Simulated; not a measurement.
# Ge: the cost of one run

Computed with an electronic-structure code (DFT r2SCAN, spin-orbit coupling, plane waves, PAW, and further levels as typed in the inputs, unless a step's input says otherwise).

## (1) The starting structure

The structure is tetragonal, space group I4_1/amd (No. 141). Conventional cell: a = 3.935 Å, b = 3.935 Å, c = 5.997 Å, α = 90.00°, β = 90.00°, γ = 90.00°. Around Ge (site symmetry -4m2) lie 4 Ge at 2.47 Å.

As a file:

```cif
data_structure
_symmetry_space_group_name_H-M 'P 1'
_symmetry_Int_Tables_number 1
_cell_length_a 4.0909
_cell_length_b 4.0909
_cell_length_c 3.9353
_cell_angle_alpha 61.251
_cell_angle_beta 61.251
_cell_angle_gamma 57.498
_cell_volume 46.44
loop_
_atom_site_label
_atom_site_type_symbol
_atom_site_fract_x
_atom_site_fract_y
_atom_site_fract_z
_atom_site_occupancy
Ge1 Ge 0.00000 0.00000 0.00000 1
Ge2 Ge 0.25000 0.25000 0.25000 1
```

## (2) Single point: Ge

The input, input.yaml:

```yaml
crystal:
  lattice:
    - [0.0, 2.782661, 2.99874]
    - [2.782661, 0.0, 2.99874]
    - [2.782661, 2.782661, 0.0]
  atoms:
    - { symbol: Ge, position: [0.0, 0.0, 0.0] }
    - { symbol: Ge, position: [0.25, 0.25, 0.25] }
scf:
  occupations: { method: gaussian, width: 0.01 }
  n_extra_bands: 8
output:
  eigenvalues: true
  eigenstates:
    kpoints: [[0, 0, 0], [0.5, 0.5, 0.5], [0.5, 0, 0]]
    e_range: [-1.2, 1.6]
  write_density: true
  write_potential: true
  elf: true
  volumetric_format: npy
hamiltonian:
  xc: r2scan
  pseudopotentials: { kind: paw_fr }
kpoints:
  mp_grid: { grid: [10, 10, 10] }
magnetization:
  noncollinear: true
  spin_orbit: true
```

The run is started by

```bash
$ dft run input.yaml --threads 8 --pin off --max-ram 16384MiB --backend cpu --events-out ev --progress --plain --runs-dir out
```

Q: Estimate wall time and peak memory on 8 threads of Intel Xeon 6975P-C (Granite Rapids), shared host.

About 4.9 s, with a peak of 0.98 GiB.
